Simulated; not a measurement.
A set of 12 reactions (β-hydride elimination), with CCSD(T)/CBS values in kJ/mol:

```tsv
reaction	ΔE
`C[O][In]([F])[F]` → `[F][InH][F]` + `C=O`	105.9
`CCOB(C)Cl` → `CBCl` + `CC=O`	232.6
`CC(C)[O][Ge][F]` → `[F][GeH]` + `CC(C)=O`	201.1
`CC[BH][AlH2]` → `[BH2][AlH2]` + `C=C`	145.2
`CC[SiH2]C` → `C[SiH3]` + `C=C`	137.1
`C[N](C)[GeH]` → `[GeH2]` + `C=NC`	214.1
`CC(C)[SiH2]Cl` → `[SiH3]Cl` + `C=CC`	134.8
`C[CH2][In]([F])[CH2]C` → `C[CH2][InH][F]` + `C=C`	127.9
`CC[O][Ga]([CH3])[F]` → `[CH3][GaH][F]` + `CC=O`	154.0
`C[NH][In]([CH3])[Cl]` → `[CH3][InH][Cl]` + `C=N`	141.3
`C[O][In]([F])[Cl]` → `[F][InH][Cl]` + `C=O`	114.6
`C[CH2][GeH3]` → GeH₄ + `C=C`	128.3
```

Calculated with an electronic-structure code (gas phase, PBE0-D4/def2-TZVP geometries, no zero-point term in ΔE). CBS: MP2 limit from def2 TZ/QZ plus the TZ coupled-cluster correction, frozen cores. This one scheme is used for every species. DFT in def2-TZVPP. B3LYP here is the variant with VWN-RPA as its local correlation; programs differ in this. def2 core potentials past Kr. For Ga, Ge, In outer-core shells are correlated without core-valence functions, which leaves a few kJ/mol of doubt a bond. Scalar relativity is left out up to krypton. Each species was taken in one conformer, which may not be the lowest.

Task: Give the mean, mean absolute and largest difference (level minus CCSD(T)/CBS, kJ/mol) for: r2SCAN-D4, PBE0-D4, B3LYP-D4, ωB97X-V, B2PLYP, r2SCAN, PBE0, B3LYP, MP2/def2-TZVPP, CCSD/def2-TZVPP, MP2/def2-QZVPP, SCS-MP2/def2-QZVPP, MP2/CBS(def2), CCSD/CBS(def2). (Estimate.)

Result: the program gave:
```csv
level,mean,mean absolute,largest
r2SCAN-D4,2.7,4.7,14.3
PBE0-D4,6.9,8.7,23.3
B3LYP-D4,-11.1,11.1,-14.9
ωB97X-V,1.3,5.6,12.3
B2PLYP,-13.3,13.3,-16.3
r2SCAN,0.0,4.5,12.0
PBE0,-1.4,7.6,16.0
B3LYP,-26.1,26.1,-33.2
MP2/def2-TZVPP,7.9,7.9,13.3
CCSD/def2-TZVPP,-7.9,7.9,-14.0
MP2/def2-QZVPP,10.8,10.8,17.3
SCS-MP2/def2-QZVPP,-3.2,3.2,-7.0
MP2/CBS(def2),13.2,13.2,20.5
CCSD/CBS(def2),-2.6,2.6,-6.8
```

The largest T1 diagnostic in the set is 0.017, for `C[O][In]([F])[F]` (customary mark 0.02).

CCSD(T)/CBS is a level of theory with its own doubt, and the functionals carry their triple-zeta basis error, so these figures describe this set and don't rank the functionals.

Wall times of runs on species here (3 to 16 atoms): PBE0-D4/def2-TZVPP single point (31 runs), 0.35 to 7.5 s each on 2 to 4 threads, plus one NVIDIA H100 GPU for 5 of the runs; wB97X-V/def2-TZVPP single point (31 runs), 0.95 to 14 s each on 2 to 4 threads, plus one NVIDIA H100 GPU for 5 of the runs; CCSD(T)/def2-TZVPP single point (31 runs), 1 s to 9.8 min each on 2 to 4 threads, plus one NVIDIA H100 GPU for 5 of the runs; PBE0-D4/def2-TZVP vibrational analysis (27 runs), 3 s to 3.8 min each on 2 to 4 threads, plus one NVIDIA H100 GPU for one of the runs. They ran on various AMD EPYC, Arm Neoverse and Intel Xeon processors (where recorded). Some hosts and some GPUs were shared, so the times are rough. The program was a development build.
